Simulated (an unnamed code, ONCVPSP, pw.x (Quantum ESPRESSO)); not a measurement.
## Equation-of-state test of one ONCV potential (Si)

```
Element                 : silicon
Generator               : ONCVPSP 4.0.1.1 (patched build)
Type                    : optimised norm-conserving Vanderbilt (ONCV)
Functional              : PBE
Relativity              : scalar-relativistic
Frozen core             : [Ne]
Valence charge          : 4
Reference configuration : 3s2 3p2
Partial waves           : 3s: rc 1.65 bohr, ncon 4, nbas 9, qcut 4.2 1/bohr, 3 projectors, debl 2.9 Ha; 3p: rc 2.20 bohr, ncon 3, nbas 8, qcut 4.4 1/bohr, 1 projector; d scattering state at 0.33 Ha: rc 2.20 bohr, ncon 3, nbas 7, qcut 5 1/bohr, 1 projector
Local potential         : polynomial inside 1.40 bohr (lpopt 3, dvloc0 3 Ha)
Core correction         : Teter function fitted to the true core (icmod 2), fcfact 0.4
```

Crystal test: diamond Si in pw.x 7.5, no spin, 8³ k-points, Fermi–Dirac smearing 0.01 Ry, cutoffs 50/200 Ry. The reference is all-electron LAPW (unnamed code) with the same functional, mesh and smearing; V0 and B0 come from Birch–Murnaghan fits to the pressures at five volumes. Errors are pseudo minus all-electron; Δ is the rms difference of the E(V) curves that follow from these fits, minima aligned, over ±6 % about the mean V0. Mesh and smearing are coarse, so the numbers serve the comparison and aren't converged zero-temperature values; the lattice is a test structure that the element need not adopt.

| V (Å³/atom) | P all-electron (GPa) | P pseudo (GPa) |
| --- | --- | --- |
| 19.440 | 5.01 | 4.62 |
| 19.951 | 2.31 | 1.98 |
| 20.463 | -0.05 | -0.34 |
| 20.975 | -2.12 | -2.37 |
| 21.486 | -3.93 | -4.15 |

All-electron: a0 = 5.469 Å (V0 = 20.45 Å³/atom), B0 = 88.5 GPa.

Pseudopotential: mean pressure error (GPa): -0.29; a0 (Å): 5.463; a0 error (%): -0.11; B0 error (%): -0.4; Δ (meV/atom): 1.3.

Question: At the middle volume, how do free energy and pressure move when the wave cutoff is lowered (ecutrho kept at four times it)?

Answer:

```json
{"cutoff (Ry)": "22", "shift of F (meV/atom)": "+4.4", "shift of P (GPa)": "+0.01"}
{"cutoff (Ry)": "30", "shift of F (meV/atom)": "+1.9", "shift of P (GPa)": "-0.04"}
{"cutoff (Ry)": "40", "shift of F (meV/atom)": "+0.3", "shift of P (GPa)": "+0.02"}
```

The run at the middle volume (29 k-points, 7 iterations) took about 6.7 s on one core of a shared host (Neoverse-V2, 32 threads, 247 GiB, load 12).
